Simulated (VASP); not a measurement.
The system is LaSe.

```
CELL_PARAMETERS angstrom
0.00000 3.03500 3.03500
3.03500 0.00000 3.03500
3.03500 3.03500 0.00000
ATOMIC_POSITIONS crystal
La 0.00000 0.00000 0.00000
Se 0.50000 0.50000 0.50000
```

The cell was built by a generator and needn't be a form met in nature.

| Item | Value |
| --- | --- |
| Program | VASP 6.6.1 |
| Task | relaxation of cell and atoms |
| Functional | LDA |
| Potentials or basis | VASP PAW LDA potentials, release 64 (La, Se) |
| Cutoff | 600 eV |
| k mesh | 20 × 20 × 20 |
| Occupations | fermi-dirac, width 0.05 eV |
| Spin | no spin polarisation |

At the start: pressure -3.4 GPa; volume 27.96 Å³/atom.

Problem. Where does the relaxation end?

Solution. Over 6 steps the energy falls by 13.6 meV/atom and the volume is 26.71 Å³/atom (-4.4 %); space group Fm-3m (No. 225, to 0.05 Å).

Step by step:
```
step  energy change (eV)  largest force (eV/Å)  pressure (GPa)  volume (Å³)
   1              0.0000                0.0000           -3.37        55.91
   2             -0.0034                0.0000            3.71        51.28
   3             -0.0273                0.0000           -0.04        53.44
   4             -0.0273                0.0000            0.06        53.39
   5             -0.0273                0.0000           -0.07        53.47
   6             -0.0273                0.0000            0.01        53.43
```

Final structure:
```cif
data_structure
_symmetry_space_group_name_H-M 'P 1'
_symmetry_Int_Tables_number 1
_cell_length_a 4.2276
_cell_length_b 4.2276
_cell_length_c 4.2276
_cell_angle_alpha 60.000
_cell_angle_beta 60.000
_cell_angle_gamma 60.000
_cell_volume 53.43
loop_
_atom_site_label
_atom_site_type_symbol
_atom_site_fract_x
_atom_site_fract_y
_atom_site_fract_z
_atom_site_occupancy
La1 La 0.00000 0.00000 0.00000 1
Se1 Se 0.50000 0.50000 0.50000 1
```

Timing: the LDA cell relaxation behind this (2 atoms in its input) took 17 min of wall time on one MPI rank of Intel Xeon 6975P-C (Granite Rapids). Command: `mpirun -np 1 vasp_std > vasp.out`. The host was shared, so the time is rough.
